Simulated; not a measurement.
## What DFT gives for MgAu

```xyz
2
Lattice="3.2632 0.0000 0.0000 0.0000 3.2632 0.0000 0.0000 0.0000 3.2632" Properties=species:S:1:pos:R:3 pbc="T T T"
Mg    0.0000    0.0000    0.0000
Au    1.6316    1.6316    1.6316
```

The numbers come from plane-wave PAW DFT: PBE, no spin polarisation, 420 eV, 10×10×10 Γ-centred k points, gaussian occupations (width 0.0262 eV). Nothing was relaxed.

(1) Give the Bader charges.

(2) Is the cell too large or too small?

(3) What happens at the Fermi level?

(4) Describe some of the short contacts.

(5) What is the formation energy?

Origin: a known structure type with other elements, at an estimated volume, so it need not be a known compound.

Results:

(1) Bader charges in e: Mg +1.57, Au -1.57. In the mean Mg gives up most and Au takes most.

(2) The pressure is 3.4 GPa (compression positive), so with the atoms held at these fractions the cell would first expand.

(3) It is a metal, with about 0.56 states/eV a cell as the mean within 0.25 eV of the Fermi level.

(4) Mg–Au at 2.83 Å: least valence density 0.14 e/Å³ and ELF 0.09 there. Mg–Mg at 3.26 Å: least valence density 0.10 e/Å³ and ELF 0.25 there. Au–Au at 3.26 Å: least valence density 0.18 e/Å³ and ELF 0.22 there. These are pseudo-fields; inside the PAW spheres they differ from the all-electron ones.

(5) -0.61 eV an atom against the elements' usual phases (free molecules for gases, crystals otherwise, with no correction for O₂ or N₂), so it is bound against them; other compounds may still compete. Relaxing would lower it.

The run behind this (2 atoms in its input) took 12 s (wall time) on one thread of Intel Xeon 6975P-C (Granite Rapids). The command was `dft run input.yaml --threads 1 --pin off --max-ram 2560MiB --backend cpu --events-out ev --progress --plain --runs-dir out`. The host was shared, and the program was a development build.
